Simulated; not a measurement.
# AlAs (F-43m): zero-pressure volume and bulk modulus with r²SCAN + D3(BJ)-ATM, part 1 of 2

Aim: take the cell of AlAs (F-43m) to zero pressure with r²SCAN + D3(BJ)-ATM, then fit an equation of state.

Computed with an electronic-structure code (DFT r²SCAN + D3(BJ)-ATM, scalar-relativistic, plane waves, PAW, unless a step's input says otherwise).

**The experiment to reproduce.**

A printed reference work, data compilation reports, for a bulk crystal of AlAs at 291 K: lattice constant a 5.66139 Å.

How close the calculation comes is told below.

**1. Starting point**

It takes space group F-43m (No. 216, cubic). Conventional cell: a = 5.661 Å, b = 5.661 Å, c = 5.661 Å, α = 90.00°, β = 90.00°, γ = 90.00°. Al (site symmetry -43m) has 4 As at 2.45 Å in its first shell of neighbours. Around As (site symmetry -43m) lie 4 Al at 2.45 Å.

Coordinates:

```cif
data_structure
_symmetry_space_group_name_H-M 'P 1'
_symmetry_Int_Tables_number 1
_cell_length_a 4.0028
_cell_length_b 4.0028
_cell_length_c 4.0028
_cell_angle_alpha 60.000
_cell_angle_beta 60.000
_cell_angle_gamma 60.000
_cell_volume 45.35
loop_
_atom_site_label
_atom_site_type_symbol
_atom_site_fract_x
_atom_site_fract_y
_atom_site_fract_z
_atom_site_occupancy
Al1 Al 0.00000 0.00000 0.00000 1
As1 As 0.75000 0.75000 0.75000 1
```

At PBE, an earlier run found 2.59 GPa for this cell of 22.675 Å³/atom (8×8×8 mesh), gap on the mesh 1.44 eV.

**2. At the given cell**

Input file input.yaml:

```yaml
crystal:
  lattice:
    - [0.0, 2.83040004, 2.83040004]
    - [2.83040004, 0.0, 2.83040004]
    - [2.83040004, 2.83040004, 0.0]
  atoms:
    - { symbol: Al, position: [0.0, 0.0, 0.0] }
    - { symbol: As, position: [0.75, 0.75, 0.75] }
basis:
  ecutwfc: 500
  ecutrho_ratio: 4
kpoints:
  mp_grid: { grid: [8, 8, 8] }
hamiltonian:
  xc: r2scan
  dispersion: d3bjatm
scf:
  occupations: { method: gaussian, width: 0.05 }
output:
  forces: true
  stress: true
  eigenvalues: true
```

Started as:

```bash
$ dft run input.yaml --threads 4 --pin off --max-ram 8192MiB --backend cpu --events-out ev --progress --plain --runs-dir out
```

The program printed:

```text
Warning: RAYON_NUM_THREADS=4 ignored (pool sized by the plan → 4); use --threads N
Engine: dft, aarch64-unknown-linux-gnu
Pseudopotentials: kind: paw
Pseudopotential: Al, paw, valence charge 3, recommended cutoff 500 eV (meta_gga), Al.paw
Pseudopotential: As, paw, valence charge 15, recommended cutoff 500 eV (meta_gga), As.paw
Functional definition: r2SCAN
  parameter k0 = 0.174
  parameter k1 = 0.065
  parameter a1 = 4.9479
  exchange = r2scan_x(k0 = k0, k1 = k1, a1 = a1)
  correlation = r2scan_c
Crystal: 2 atoms, lattice volume = 45.350 Å³
Basis set: ecut = 500 eV, 1139 PW (Γ), exchange–correlation on 120×120×120 points (64 copies of the dense FFT grid, shifted against one another)
Bands: 13, of which v1, the nominal top of the filled ones, is band 9 counted from 1 (8 counted from 0)
Symmetry: 24 space group operations
Space group: F-43m (ITA 216), of the structure as read, at distance tolerance 3.6e-5 Å
k-points: 29 of 512 (time reversal used)
Non-local potential: Al, projectors of the file, l = 0: 2, l = 1: 2, l = 2: 1
Non-local potential: As, projectors of the file, l = 0: 2, l = 1: 2, l = 2: 3, l = 3: 1
PAW form: soft (Blöchl's): semilocal exchange-correlation on the pseudo side does not see the compensation charge
PAW frozen core: Al, regenerated for the run's functional (the file was generated under x = pbe(κ = 0.804, μ = 0.2195149727645171), c = pbe(β = 0.06672455060314922))
PAW frozen core: As, regenerated for the run's functional (the file was generated under x = pbe(κ = 0.804, μ = 0.2195149727645171), c = pbe(β = 0.06672455060314922))
PAW one-centre angular grid: Al, 302 points (default); XC on 160 Gauss nodes
PAW one-centre angular grid: As, 590 points (default); XC on 160 Gauss nodes
Initial density: superposition of atomic densities (neutral atoms: chi_scale 0, normalization atom), corrected by the library's trained network
Initial wavefunctions: pseudopotential atomic-orbital guess
Functional: x = r2scan, c = r2scan; τ floored in thin density (d = 2e-4 eV/Å³)
SCF iter   1: F=—  HF=-5406.488967 eV  |F-HF|=—  |Δ(HF+E_count)|=         —  Δρ=3.14e-3  dr2=8.76e-3  dr2_τ=9.10e-3  ethr=1.77e-3  ⟨swp⟩=5.7  Hψ=2321  notcnv=0
preconditioner: auto → none  [insulator: Δε(μ)=1.796 eV  Ē_g=10.607 eV  σ=0.050 eV  W_gap=1.00  n_scr=14 (ndim 8)  ℏωp=15.6 eV  f_vac=0.006  D(μ)=0.00/eV (n_scr^D=0)  ε∞_Penn≈3.2]
SCF iter   2: F=—  HF=-5406.510267 eV  |F-HF|=—  |Δ(HF+E_count)|=   2.13e-2  Δρ=1.51e-3  dr2=9.66e-4  dr2_τ=2.82e-5  ethr=4.87e-5  ⟨swp⟩=2.0  Hψ=986  notcnv=0
SCF iter   3: F=—  HF=-5406.510256 eV  |F-HF|=—  |Δ(HF+E_count)|=   1.05e-5  Δρ=7.26e-4  dr2=1.77e-4  dr2_τ=3.00e-6  ethr=5.37e-6  ⟨swp⟩=2.1  Hψ=643  notcnv=0
SCF iter   4: F=—  HF=-5406.510301 eV  |F-HF|=—  |Δ(HF+E_count)|=   4.54e-5  Δρ=1.12e-4  dr2=3.20e-6  dr2_τ=5.39e-8  ethr=9.86e-7  ⟨swp⟩=2.0  Hψ=478  notcnv=0
SCF iter   5: F=—  HF=-5406.510303 eV  |F-HF|=—  |Δ(HF+E_count)|=   1.50e-6  Δρ=1.64e-5  dr2=1.00e-7  dr2_τ=7.28e-10  ethr=1.78e-8  ⟨swp⟩=2.8  Hψ=570  notcnv=0
SCF iter   6: F=-5406.510303 eV  HF=-5406.510303 eV  |F-HF|=1.69e-10  |Δ(HF+E_count)|=   6.65e-8  Δρ=3.01e-6  dr2=3.29e-9  dr2_τ=1.24e-10  ethr=5.56e-10  ⟨swp⟩=5.1  Hψ=1672  notcnv=0
SCF 1 converged in 6 iterations: F = -5406.510303 eV  dr2 = 3.29e-9
SCF converged after 6 iterations
Free energy (F): -5406.510303 eV
Harris-Foulkes:  -5406.510303 eV  (|F-HF|=1.69e-10)
Internal energy: -5406.510303 eV  (E = F + TS)
E sigma→0 (E₀):  -5406.510303 eV
Fermi energy:    7.057160 eV
--- Per-component energies (eV) ---
  E_band       = -277.094178
  E_kinetic    = 127.117990
  E_local      = -2115.780446  (includes V_loc(G=0)·N_el)
  E_nonlocal   = -660.184794
  E_hartree    = 1133.071324
  E_xc         = -111.362792
  E_vxc        = -115.866844  (∫ρ·V_xc dr)
  E_paw        = -2321.250288  (= ΣΔE_a)
  E_vpaw       = 215.925870  (= ΣTr[D̂ρ^β])
  E_aug_tail   = -0.000007  (compensation charges beyond the density's cutoff)
  E_vtau       = 5.549356  (kinetic-family band-sum trace: ∫τ·v_τ [+ j·A + Jᵃ·Aᵃ] dr)
  E_ewald      = -1456.336038
  E_disp       = -0.267736  (pairwise vdW)
  E_core_change = -1.517516  (= ΣΔE_core)
  E_smearing   = -0.000000  (= −TS)
  E_closure    = -0.000000  (closes the sum)
  Σ components = -5406.510303   (vs F -5406.510303, Δ=0.00e0)
--- Forces (eV/Å), atoms counted from 1 ---
  atom   1  Al    -0.00000000     0.00000000     0.00000000
  atom   2  As     0.00000000    -0.00000000     0.00000000
  max |Σ_I F_I| component: 1.78e-16 eV/Å
--- Stress (GPa, compression-positive) ---
       -0.130503       0.000000      -0.000000
        0.000000      -0.130503       0.000000
       -0.000000       0.000000      -0.130503
  P = ⅓ Tr σ = -0.1305 GPa (-1.305 kbar)
--- Band table (eV; the first three rows and the last of 29) ---
  k-point 0: bands = ["-28.8011", "-28.8011", "-28.8011", "-28.7878", "-28.7878", "-6.1631", "6.1566", "6.1566", "6.1566", "8.8654", "10.8810", "10.8810", "10.8810"]
  k-point 1: bands = ["-28.8010", "-28.8009", "-28.8009", "-28.7878", "-28.7878", "-6.0029", "4.7703", "5.9926", "5.9926", "9.5297", "11.1751", "11.1751", "11.3494"]
  k-point 2: bands = ["-28.8009", "-28.8005", "-28.8005", "-28.7877", "-28.7877", "-5.5587", "2.7464", "5.6655", "5.6655", "9.3037", "11.5282", "11.5282", "13.2342"]
  k-point 28: bands = ["-28.8007", "-28.8002", "-28.7989", "-28.7880", "-28.7872", "-4.0687", "0.9908", "2.8922", "3.2804", "10.8839", "12.3420", "12.4708", "12.7277"]
```

Wall time 1.4 s (4 threads of Arm Neoverse V1, shared host); peak memory 0.42 GiB.

Result: volume 22.675 Å³/atom, pressure -0.13 GPa, mesh gap 1.80 eV.

**3. Stepping to 22.584 Å³/atom**

input.yaml: that of step 2 with these lines changed.

```diff
@@ -2,5 +2,5 @@
   lattice:
-    - [0.0, 2.83040004, 2.83040004]
-    - [2.83040004, 0.0, 2.83040004]
-    - [2.83040004, 2.83040004, 0.0]
+    - [0.0, 2.8266211302, 2.8266211302]
+    - [2.8266211302, 0.0, 2.8266211302]
+    - [2.8266211302, 2.8266211302, 0.0]
   atoms:
```

Started as:

```bash
$ dft run input.yaml --threads 4 --pin off --max-ram 8192MiB --backend cpu --events-out ev --progress --plain --runs-dir out
```

The program printed:

```text
Warning: RAYON_NUM_THREADS=4 ignored (pool sized by the plan → 4); use --threads N
Engine: dft, aarch64-unknown-linux-gnu
Pseudopotentials: kind: paw
Pseudopotential: Al, paw, valence charge 3, recommended cutoff 500 eV (meta_gga), Al.paw
Pseudopotential: As, paw, valence charge 15, recommended cutoff 500 eV (meta_gga), As.paw
Functional definition: r2SCAN
  parameter k0 = 0.174
  parameter k1 = 0.065
  parameter a1 = 4.9479
  exchange = r2scan_x(k0 = k0, k1 = k1, a1 = a1)
  correlation = r2scan_c
Crystal: 2 atoms, lattice volume = 45.168 Å³
Basis set: ecut = 500 eV, 1139 PW (Γ), exchange–correlation on 120×120×120 points (64 copies of the dense FFT grid, shifted against one another)
Bands: 13, of which v1, the nominal top of the filled ones, is band 9 counted from 1 (8 counted from 0)
Symmetry: 24 space group operations
Space group: F-43m (ITA 216), of the structure as read, at distance tolerance 3.6e-5 Å
k-points: 29 of 512 (time reversal used)
Non-local potential: Al, projectors of the file, l = 0: 2, l = 1: 2, l = 2: 1
Non-local potential: As, projectors of the file, l = 0: 2, l = 1: 2, l = 2: 3, l = 3: 1
PAW form: soft (Blöchl's): semilocal exchange-correlation on the pseudo side does not see the compensation charge
PAW frozen core: Al, regenerated for the run's functional (the file was generated under x = pbe(κ = 0.804, μ = 0.2195149727645171), c = pbe(β = 0.06672455060314922))
PAW frozen core: As, regenerated for the run's functional (the file was generated under x = pbe(κ = 0.804, μ = 0.2195149727645171), c = pbe(β = 0.06672455060314922))
PAW one-centre angular grid: Al, 302 points (default); XC on 160 Gauss nodes
PAW one-centre angular grid: As, 590 points (default); XC on 160 Gauss nodes
Initial density: superposition of atomic densities (neutral atoms: chi_scale 0, normalization atom), corrected by the library's trained network
Initial wavefunctions: pseudopotential atomic-orbital guess
Functional: x = r2scan, c = r2scan; τ floored in thin density (d = 2e-4 eV/Å³)
SCF iter   1: F=—  HF=-5406.488608 eV  |F-HF|=—  |Δ(HF+E_count)|=         —  Δρ=3.14e-3  dr2=8.75e-3  dr2_τ=9.24e-3  ethr=1.77e-3  ⟨swp⟩=5.7  Hψ=2308  notcnv=0
preconditioner: auto → none  [insulator: Δε(μ)=1.790 eV  Ē_g=10.630 eV  σ=0.050 eV  W_gap=1.00  n_scr=14 (ndim 8)  ℏωp=15.6 eV  f_vac=0.006  D(μ)=0.00/eV (n_scr^D=0)  ε∞_Penn≈3.2]
SCF iter   2: F=—  HF=-5406.510232 eV  |F-HF|=—  |Δ(HF+E_count)|=   2.16e-2  Δρ=1.52e-3  dr2=9.62e-4  dr2_τ=2.85e-5  ethr=4.86e-5  ⟨swp⟩=2.0  Hψ=986  notcnv=0
SCF iter   3: F=—  HF=-5406.510227 eV  |F-HF|=—  |Δ(HF+E_count)|=   5.75e-6  Δρ=7.31e-4  dr2=1.78e-4  dr2_τ=3.04e-6  ethr=5.34e-6  ⟨swp⟩=2.5  Hψ=672  notcnv=0
SCF iter   4: F=—  HF=-5406.510273 eV  |F-HF|=—  |Δ(HF+E_count)|=   4.64e-5  Δρ=1.13e-4  dr2=3.26e-6  dr2_τ=5.52e-8  ethr=9.88e-7  ⟨swp⟩=2.0  Hψ=481  notcnv=0
SCF iter   5: F=—  HF=-5406.510274 eV  |F-HF|=—  |Δ(HF+E_count)|=   6.81e-7  Δρ=1.69e-5  dr2=1.07e-7  dr2_τ=7.62e-10  ethr=1.81e-8  ⟨swp⟩=2.8  Hψ=585  notcnv=0
SCF iter   6: F=-5406.510274 eV  HF=-5406.510274 eV  |F-HF|=1.31e-9  |Δ(HF+E_count)|=   6.67e-8  Δρ=3.12e-6  dr2=2.78e-9  dr2_τ=1.21e-10  ethr=5.56e-10  ⟨swp⟩=5.1  Hψ=1672  notcnv=0
SCF 1 converged in 6 iterations: F = -5406.510274 eV  dr2 = 2.78e-9
SCF converged after 6 iterations
Free energy (F): -5406.510274 eV
Harris-Foulkes:  -5406.510274 eV  (|F-HF|=1.31e-9)
Internal energy: -5406.510274 eV  (E = F + TS)
E sigma→0 (E₀):  -5406.510274 eV
Fermi energy:    7.098091 eV
--- Per-component energies (eV) ---
  E_band       = -276.378090
  E_kinetic    = 127.241611
  E_local      = -2112.686829  (includes V_loc(G=0)·N_el)
  E_nonlocal   = -660.172500
  E_hartree    = 1131.849767
  E_xc         = -111.421613
  E_vxc        = -115.945672  (∫ρ·V_xc dr)
  E_paw        = -2321.251492  (= ΣΔE_a)
  E_vpaw       = 215.933520  (= ΣTr[D̂ρ^β])
  E_aug_tail   = -0.000007  (compensation charges beyond the density's cutoff)
  E_vtau       = 5.550569  (kinetic-family band-sum trace: ∫τ·v_τ [+ j·A + Jᵃ·Aᵃ] dr)
  E_ewald      = -1458.283014
  E_disp       = -0.268681  (pairwise vdW)
  E_core_change = -1.517516  (= ΣΔE_core)
  E_smearing   = -0.000000  (= −TS)
  E_closure    = -0.000000  (closes the sum)
  Σ components = -5406.510274   (vs F -5406.510274, Δ=0.00e0)
--- Forces (eV/Å), atoms counted from 1 ---
  atom   1  Al    -0.00000000     0.00000000     0.00000000
  atom   2  As     0.00000000     0.00000000     0.00000000
  max |Σ_I F_I| component: 2.17e-16 eV/Å
--- Stress (GPa, compression-positive) ---
        0.182450      -0.000000      -0.000000
        0.000000       0.182450       0.000000
       -0.000000       0.000000       0.182450
  P = ⅓ Tr σ = 0.1824 GPa (1.824 kbar)
--- Band table (eV; the first three rows and the last of 29) ---
  k-point 0: bands = ["-28.7567", "-28.7567", "-28.7567", "-28.7432", "-28.7432", "-6.1422", "6.2006", "6.2006", "6.2006", "8.9438", "10.9328", "10.9328", "10.9328"]
  k-point 1: bands = ["-28.7566", "-28.7565", "-28.7565", "-28.7432", "-28.7432", "-5.9813", "4.8134", "6.0360", "6.0360", "9.6008", "11.2280", "11.2280", "11.4088"]
  k-point 2: bands = ["-28.7565", "-28.7561", "-28.7561", "-28.7432", "-28.7432", "-5.5346", "2.7829", "5.7077", "5.7077", "9.3664", "11.5805", "11.5805", "13.3046"]
  k-point 28: bands = ["-28.7563", "-28.7557", "-28.7544", "-28.7435", "-28.7426", "-4.0341", "1.0240", "2.9207", "3.3110", "10.9300", "12.4080", "12.5308", "12.7771"]
```

It took 1.3 s on 4 threads of Arm Neoverse V1, shared host; peak memory 0.42 GiB.

Read off: volume 22.584 Å³/atom, pressure 0.18 GPa, gap on the mesh 1.79 eV.

**4. Stepping to 22.637 Å³/atom**

input.yaml: that of step 3 with these lines changed.

```diff
@@ -2,5 +2,5 @@
   lattice:
-    - [0.0, 2.8266211302, 2.8266211302]
-    - [2.8266211302, 0.0, 2.8266211302]
-    - [2.8266211302, 2.8266211302, 0.0]
+    - [0.0, 2.8288153099, 2.8288153099]
+    - [2.8288153099, 0.0, 2.8288153099]
+    - [2.8288153099, 2.8288153099, 0.0]
   atoms:
```

Started as:

```bash
$ dft run input.yaml --threads 4 --pin off --max-ram 8192MiB --backend cpu --events-out ev --progress --plain --runs-dir out
```

The program printed, shortened:

```text
Warning: RAYON_NUM_THREADS=4 ignored (pool sized by the plan → 4); use --threads N
[...]
Pseudopotentials: kind: paw
Pseudopotential: Al, paw, valence charge 3, recommended cutoff 500 eV (meta_gga), Al.paw
Pseudopotential: As, paw, valence charge 15, recommended cutoff 500 eV (meta_gga), As.paw
Functional definition: r2SCAN
[...]
Crystal: 2 atoms, lattice volume = 45.273 Å³
Basis set: ecut = 500 eV, 1139 PW (Γ), exchange–correlation on 120×120×120 points (64 copies of the dense FFT grid, shifted against one another)
Bands: 13, of which v1, the nominal top of the filled ones, is band 9 counted from 1 (8 counted from 0)
Symmetry: 24 space group operations
Space group: F-43m (ITA 216), of the structure as read, at distance tolerance 3.6e-5 Å
k-points: 29 of 512 (time reversal used)
[...]
SCF iter   1: F=—  HF=-5406.488838 eV  |F-HF|=—  |Δ(HF+E_count)|=         —  Δρ=3.14e-3  dr2=8.76e-3  dr2_τ=9.16e-3  ethr=1.77e-3  ⟨swp⟩=5.7  Hψ=2314  notcnv=0
[...]
SCF iter   6: F=-5406.510335 eV  HF=-5406.510335 eV  |F-HF|=5.58e-10  |Δ(HF+E_count)|=   6.63e-8  Δρ=3.03e-6  dr2=2.92e-9  dr2_τ=1.20e-10  ethr=5.56e-10  ⟨swp⟩=5.1  Hψ=1672  notcnv=0
[...]
SCF converged after 6 iterations
Free energy (F): -5406.510335 eV
[...]
E sigma→0 (E₀):  -5406.510335 eV
Fermi energy:    7.074301 eV
[...]
--- Forces (eV/Å), atoms counted from 1 ---
  atom   1  Al    -0.00000000     0.00000000     0.00000000
  atom   2  As     0.00000000     0.00000000     0.00000000
[...]
--- Stress (GPa, compression-positive) ---
        0.000045       0.000000      -0.000000
        0.000000       0.000045       0.000000
       -0.000000       0.000000       0.000045
  P = ⅓ Tr σ = 0.0000 GPa (0.000 kbar)
--- Band table (eV; the first three rows and the last of 29) ---
  k-point 0: bands = ["-28.7825", "-28.7825", "-28.7825", "-28.7691", "-28.7691", "-6.1544", "6.1751", "6.1751", "6.1751", "8.8982", "10.9027", "10.9027", "10.9027"]
[...]
```

It took 1.3 s on 4 threads of Arm Neoverse V1, shared host; peak memory 0.42 GiB.

This gives: volume 22.637 Å³/atom, pressure 0.00 GPa, mesh gap 1.80 eV.

**5. Volume × 0.98 of the new zero**

input.yaml: that of step 4 with these lines changed.

```diff
@@ -2,5 +2,5 @@
   lattice:
-    - [0.0, 2.8288153099, 2.8288153099]
-    - [2.8288153099, 0.0, 2.8288153099]
-    - [2.8288153099, 2.8288153099, 0.0]
+    - [0.0, 2.8098294002, 2.8098294002]
+    - [2.8098294002, 0.0, 2.8098294002]
+    - [2.8098294002, 2.8098294002, 0.0]
   atoms:
```

Started as:

```bash
$ dft run input.yaml --threads 4 --pin off --max-ram 8192MiB --backend cpu --events-out ev --progress --plain --runs-dir out
```

The program printed, shortened:

```text
Warning: RAYON_NUM_THREADS=4 ignored (pool sized by the plan → 4); use --threads N
[...]
Pseudopotentials: kind: paw
Pseudopotential: Al, paw, valence charge 3, recommended cutoff 500 eV (meta_gga), Al.paw
Pseudopotential: As, paw, valence charge 15, recommended cutoff 500 eV (meta_gga), As.paw
Functional definition: r2SCAN
[...]
Crystal: 2 atoms, lattice volume = 44.368 Å³
Basis set: ecut = 500 eV, 1139 PW (Γ), exchange–correlation on 120×120×120 points (64 copies of the dense FFT grid, shifted against one another)
Bands: 13, of which v1, the nominal top of the filled ones, is band 9 counted from 1 (8 counted from 0)
Symmetry: 24 space group operations
Space group: F-43m (ITA 216), of the structure as read, at distance tolerance 3.5e-5 Å
k-points: 29 of 512 (time reversal used)
[...]
SCF iter   1: F=—  HF=-5406.482830 eV  |F-HF|=—  |Δ(HF+E_count)|=         —  Δρ=3.18e-3  dr2=8.66e-3  dr2_τ=9.85e-3  ethr=1.77e-3  ⟨swp⟩=5.8  Hψ=2324  notcnv=0
[...]
SCF iter   6: F=-5406.505769 eV  HF=-5406.505769 eV  |F-HF|=2.40e-10  |Δ(HF+E_count)|=   6.62e-8  Δρ=2.82e-6  dr2=2.58e-9  dr2_τ=1.03e-10  ethr=5.56e-10  ⟨swp⟩=5.0  Hψ=1657  notcnv=0
[...]
SCF converged after 6 iterations
Free energy (F): -5406.505769 eV
[...]
E sigma→0 (E₀):  -5406.505769 eV
Fermi energy:    7.282418 eV
[...]
--- Forces (eV/Å), atoms counted from 1 ---
  atom   1  Al    -0.00000000     0.00000000    -0.00000000
  atom   2  As     0.00000000    -0.00000000     0.00000000
[...]
--- Stress (GPa, compression-positive) ---
        1.643309      -0.000000      -0.000000
       -0.000000       1.643309       0.000000
       -0.000000       0.000000       1.643309
  P = ⅓ Tr σ = 1.6433 GPa (16.433 kbar)
--- Band table (eV; the first three rows and the last of 29) ---
  k-point 0: bands = ["-28.5572", "-28.5572", "-28.5572", "-28.5431", "-28.5431", "-6.0485", "6.3989", "6.3989", "6.3989", "9.2966", "11.1658", "11.1658", "11.1658"]
[...]
```

Run time: 1.9 s. Hardware: 4 threads of Arm Neoverse V1, shared host; peak memory 0.42 GiB.

In short: volume 22.184 Å³/atom, pressure 1.64 GPa, gap on the mesh 1.77 eV.

**6. Volume × 1.02 of the new zero**

input.yaml: that of step 5 with these lines changed.

```diff
@@ -2,5 +2,5 @@
   lattice:
-    - [0.0, 2.8098294002, 2.8098294002]
-    - [2.8098294002, 0.0, 2.8098294002]
-    - [2.8098294002, 2.8098294002, 0.0]
+    - [0.0, 2.8475497321, 2.8475497321]
+    - [2.8475497321, 0.0, 2.8475497321]
+    - [2.8475497321, 2.8475497321, 0.0]
   atoms:
```

Started as:

```bash
$ dft run input.yaml --threads 4 --pin off --max-ram 8192MiB --backend cpu --events-out ev --progress --plain --runs-dir out
```

The program printed, shortened:

```text
Warning: RAYON_NUM_THREADS=4 ignored (pool sized by the plan → 4); use --threads N
[...]
Pseudopotentials: kind: paw
Pseudopotential: Al, paw, valence charge 3, recommended cutoff 500 eV (meta_gga), Al.paw
Pseudopotential: As, paw, valence charge 15, recommended cutoff 500 eV (meta_gga), As.paw
Functional definition: r2SCAN
[...]
Crystal: 2 atoms, lattice volume = 46.179 Å³
Basis set: ecut = 500 eV, 1211 PW (Γ), exchange–correlation on 120×120×120 points (64 copies of the dense FFT grid, shifted against one another)
Bands: 13, of which v1, the nominal top of the filled ones, is band 9 counted from 1 (8 counted from 0)
Symmetry: 24 space group operations
Space group: F-43m (ITA 216), of the structure as read, at distance tolerance 3.6e-5 Å
k-points: 29 of 512 (time reversal used)
[...]
SCF iter   1: F=—  HF=-5406.486097 eV  |F-HF|=—  |Δ(HF+E_count)|=         —  Δρ=3.12e-3  dr2=8.93e-3  dr2_τ=8.53e-3  ethr=1.77e-3  ⟨swp⟩=5.7  Hψ=2304  notcnv=0
[...]
SCF iter   6: F=-5406.506079 eV  HF=-5406.506079 eV  |F-HF|=1.74e-9  |Δ(HF+E_count)|=   6.65e-8  Δρ=3.48e-6  dr2=3.53e-9  dr2_τ=1.47e-10  ethr=5.56e-10  ⟨swp⟩=5.1  Hψ=1691  notcnv=0
[...]
SCF converged after 6 iterations
Free energy (F): -5406.506079 eV
[...]
E sigma→0 (E₀):  -5406.506079 eV
Fermi energy:    6.873833 eV
[...]
--- Forces (eV/Å), atoms counted from 1 ---
  atom   1  Al    -0.00000000     0.00000000     0.00000000
  atom   2  As     0.00000000    -0.00000000     0.00000000
[...]
--- Stress (GPa, compression-positive) ---
       -1.480845       0.000000      -0.000000
        0.000000      -1.480845       0.000000
        0.000000       0.000000      -1.480845
  P = ⅓ Tr σ = -1.4808 GPa (-14.808 kbar)
--- Band table (eV; the first three rows and the last of 29) ---
  k-point 0: bands = ["-29.0003", "-29.0003", "-29.0003", "-28.9877", "-28.9877", "-6.2566", "5.9599", "5.9599", "5.9599", "8.5137", "10.6490", "10.6490", "10.6490"]
[...]
```

It took 1.5 s on 4 threads of Arm Neoverse V1, shared host; peak memory 0.42 GiB.

This gives: volume 23.089 Å³/atom, pressure -1.48 GPa, mesh gap 1.83 eV.

(Continued in part 2 of 2.)
